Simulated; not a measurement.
The calculation used DFT PBE, scalar-relativistic, plane waves, PAW. All cells share a 420 eV cutoff and Γ-centred k meshes spaced at most about 0.3 Å⁻¹ (2π included). No spin polarisation.

All energies are static (0 K, no zero-point motion).

Two relaxed structures of SnGe₂Se₃:

A.

Space group Cm (No. 8). a = 7.415 Å, b = 4.070 Å, c = 10.049 Å, α = 90.00°, β = 91.84°, γ = 90.00°
```json
{"atom": "Sn", "site": "2a", "symmetry": "m", "x": "0.0099", "y": "0.0000", "z": "0.9955"}
{"atom": "Ge", "site": "2a", "symmetry": "m", "x": "0.1936", "y": "0.5000", "z": "0.3368"}
{"atom": "Ge", "site": "2a", "symmetry": "m", "x": "0.3597", "y": "0.0000", "z": "0.6544"}
{"atom": "Se", "site": "2a", "symmetry": "m", "x": "0.4783", "y": "0.5000", "z": "0.5044"}
{"atom": "Se", "site": "2a", "symmetry": "m", "x": "0.1440", "y": "0.5000", "z": "0.8233"}
{"atom": "Se", "site": "2a", "symmetry": "m", "x": "0.3103", "y": "0.0000", "z": "0.1855"}
```

B.

Space group Cmcm (No. 63). a = 12.382 Å, b = 12.178 Å, c = 4.139 Å, α = 90.00°, β = 90.00°, γ = 90.00°
```
atom  site  symmetry       x       y       z
  Sn    4c       m2m  0.5000  0.6260  0.7500
  Ge    8g       ..m  0.3389  0.1546  0.7500
  Se    8g       ..m  0.8232  0.8614  0.7500
  Se    4c       m2m  0.5000  0.8504  0.7500
```

Task: Which would you expect to be lower, and how large is the difference?

Result: A is lower, by 21 meV/atom. A has Sn and Ge ordered on rock salt sites, space group Cm (No. 8), 25.3 Å³/atom and a gap of 0.29 eV on its mesh; B has space group Cmcm (No. 63), 26.0 Å³/atom and a gap of 0.57 eV. Counting Se atoms around Ge and Sn (those within 1.25 times the shortest such distance or 1.15 times the sum of covalent radii, 1.27 where that leaves under three; a plus sign parts nearer from farther groups), A has Sn 3+3, Ge 3+3 and B has Sn 1+4, Ge 1+4. In A, around Sn lie 3 Se at 2.87–2.89 Å and 3 Se at 3.17–3.19 Å; Ge on its first site is surrounded by 3 Se at 2.66–2.70 Å and 3 Se at 3.11–3.18 Å; Se on its first site is surrounded by 3 Ge at 2.66–2.70 Å and 3 Ge at 3.11–3.16 Å; 3 more sites not described. In B, Sn is surrounded by 1 Se at 2.73 Å and 4 Se at 3.02 Å; Ge has 1 Se at 2.53 Å and 4 Se at 2.88–2.89 Å; Se on a site of symmetry m is surrounded by 1 Ge at 2.53 Å, 2 Ge at 2.89 Å and 2 Sn at 3.02 Å; 1 more site not described. Origin: A, invented, then shaken at random and relaxed again; B, invented.

No dispersion correction is applied, so the spacing and binding between layers, chains or molecules are poorly described (Cmcm), and this can change margins and order among such cells. Kohn–Sham gaps at this level usually fall short of measured ones. Cells relaxed within their symmetry can be saddle points.
